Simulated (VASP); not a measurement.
Set up this calculation in VASP 6.6.1, as the native input.

- Task: single point
- Functional: PBEsol
- Potentials or basis: VASP PAW PBE potentials, release 64 (Ti_sv, O)
- Cutoff: 520 eV
- k mesh: 7 × 7 × 3
- Occupations: gaussian, width 0.05 eV
- Spin: collinear spin, antiferromagnetic start
- Starting moments: [1.0, -1.0, 0.0, 0.0] μB
- Supercell matrix: [1, 0, 0, 0, 1, 0, 0, 0, 2]
- Further INCAR settings: ALGO = Normal; EDIFF = 1e-07

The structure of TiO lies in POSCAR:

```
TiO
1.0
    3.0094341500      0.0000000000      0.0000000000
   -1.5047170800      2.6062464300      0.0000000000
    0.0000000000      0.0000000000      5.8741172600
Ti O
2 2
Direct
    0.0000000000      0.0000000000      0.0000000000
    0.0000000000      0.0000000000      0.5000000000
    0.6666666667      0.3333333333      0.2500000000
    0.6666666667      0.3333333333      0.7500000000
```

The cell comes from a database or a generator and needn't be the stable form of this composition.

One way to write it, as run:

INCAR

```
PREC = Accurate
ENCUT = 520
EDIFF = 1E-7
ISMEAR = 0
SIGMA = 0.05
LREAL = False
LASPH = True
NELM = 60
ALGO = Normal
ISIF = 2
LWAVE = False
LCHARG = False
ISPIN = 2
MAGMOM = 1 -1 0 0
LORBIT = 11
LMAXMIX = 4
GGA = PS
```

KPOINTS

```
regular mesh
0
Gamma
  7 7 3
```

Potentials or basis: VASP PAW PBE potentials, release 64 (Ti_sv, O).

Run with:

```bash
$ cat potpaw_PBE.64/Ti_sv/POTCAR potpaw_PBE.64/O/POTCAR > POTCAR
$ mpirun -np 1 vasp_std > vasp.out
```

It gave:

| Quantity | Value |
| --- | --- |
| Pressure | -32.7 GPa |
| Band gap on the k mesh | none (metal or under the smearing width) |
| Net moment | 0.00 μB per cell |
| Valence electrons inside the program's atomic spheres | Ti 10.15; O 4.93 |

Caveat: the pressure on the cell as given is tens of GPa; the PAW data sets were made with another functional, which shifts forces and pressure a little; semilocal functionals often make such compounds metallic where correlation or magnetic order opens a gap, which also shifts bond lengths.

Run time: 20 s on 1 thread of Intel(R) Xeon(R) 6975P-C (Granite Rapids) (shared host), peak memory 0.19 GiB.
